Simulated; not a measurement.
## Structure optimisation: carbon, omega (AlB2-type)

All numbers below come from an electronic-structure code, DFT, LDA (PW92), plane waves (420 eV) with PAW, scalar-relativistic. The PAW files were generated under PBE, with cores re-solved for the functional.

k-point mesh 11×11×15, Fermi-Dirac smearing 0.1 eV, no spin polarisation. Cell and atoms relax.

Starting structure:

```yaml
crystal:
  lattice:
    - [3.3438265309, 0.0, 0.0]
    - [-1.6719132655, 2.8958387216, 0.0]
    - [0.0, 0.0, 2.0497656634]
  atoms:
    - { symbol: C, position: [0.0, 0.0, 0.0] }
    - { symbol: C, position: [0.3333333333, 0.6666666667, 0.5] }
    - { symbol: C, position: [0.6666666667, 0.3333333333, 0.5] }
hamiltonian:
  xc: lda
  pseudopotentials:
    kind: paw
    paw:
      C: "pseudopotentials/C.paw"
basis:
  ecutwfc: 420
  fft_grid_basis: typed
kpoints:
  mp_grid: { grid: [11, 11, 15], shift: [0, 0, 0] }
magnetization:
  spin_polarized: false
scf:
  occupations: { method: fermi_dirac, width: 0.1 }
relax:
  max_steps: 60
  f_tol: 0.01
  cell: {}
```

Question: What cell does the relaxation end in?

Answer: P6/mmm with a = 5.695 Å, c = 1.277 Å (c/a = 0.224); 11.95 Å³ per atom against 6.62 at the start (80.7 %).

The cell has left the omega (AlB2-type) structure type; it ends in P6/mmm.

Question: How much energy does the relaxation gain?

Answer: 3135.0 meV per atom.

The run behind this (3 atoms in its input) took 34 s of wall time on 2 threads of Arm Neoverse V1. The host was shared with other jobs. The program was a development build.
